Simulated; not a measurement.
# CaSe: the cell at several levels of theory

An exercise on one series of results from a longer session: the logs are not shown, and one member is left open.

Program: an electronic-structure code. PAW datasets, plane waves, zero pressure. Values at 0 K without nuclear motion; spin polarisation is off, and the phase may be a hypothetical one.

## The cell

The sheet's in-plane cell has a = 4.597 Å, b = 4.597 Å (γ = 120.0°), and its outermost atoms lie 0.40 Å apart along the normal. Ca has 3 Se at 2.68 Å; Se has 3 Ca at 2.68 Å.

Coordinates:

```cif
data_structure
_symmetry_space_group_name_H-M 'P 1'
_symmetry_Int_Tables_number 1
_cell_length_a 4.5965
_cell_length_b 4.5965
_cell_length_c 16.0000
_cell_angle_alpha 90.000
_cell_angle_beta 90.000
_cell_angle_gamma 120.000
_cell_volume 292.76
loop_
_atom_site_label
_atom_site_type_symbol
_atom_site_fract_x
_atom_site_fract_y
_atom_site_fract_z
_atom_site_occupancy
Ca1 Ca 0.33333 0.66667 0.50000 1
Se1 Se 0.66667 0.33333 0.52500 1
```
The sheet repeats along a and b alone.

The first run:

input.yaml reads:

```yaml
crystal:
  lattice:
    - [4.596531069, 0.0, 0.0]
    - [-2.2982655345, 3.980712675, 0.0]
    - [0.0, 0.0, 16.0]
  atoms:
    - { symbol: Ca, position: [0.3333333333, 0.6666666667, 0.5] }
    - { symbol: Se, position: [0.6666666667, 0.3333333333, 0.525] }
  periodic: [true, true, false]
kpoints:
  mp_grid: { grid: [6, 6, 1] }
hamiltonian:
  xc: pbe
scf:
  occupations: { method: fermi_dirac, width: 0.02 }
relax:
  f_tol: 0.005
  cell: {}
```

Steps of the session up to this table: Relaxing with PBE; Relaxation with r2SCAN; PBEsol: cell and atoms; Relaxing with LDA; Relaxing with HSE06.

One table of the session follows, with a row left open; its other results are not shown here.

```
 level  a (Å)  area (Å²/atom)
   PBE  4.775           9.874
r2SCAN  4.767           9.839
PBEsol  4.724           9.663
   LDA      ?               ?
 HSE06  4.767           9.839
```

Estimate the missing values for LDA.

As computed: a (Å): 4.669; area (Å²/atom): 9.440. In the column «a (Å)» it is the lowest.

What this shows: The first relaxation changed the area by +7.9 % from the start. LDA gives the smallest cell and PBE the largest; they differ by 4.6 % in area, a mean of 2.3 % in length.

Limits of these values: Warnings in the runs' records: band table not solved further, slab cell height set, structure snapped to symmetry.

Wall-clock times with 2 atoms in the input: LDA relaxation, 7.4 s; r2SCAN relaxation, 11 s; PBEsol relaxation, 12 s; PBE relaxation, 21 s; HSE06 relaxation, 35 s. They ran on one NVIDIA H100 GPU, with 2 threads of AMD EPYC 7R13 (Zen 3). The times give a sense of scale, and aren't a controlled comparison. The hosts were shared with other jobs. The program was a development build.
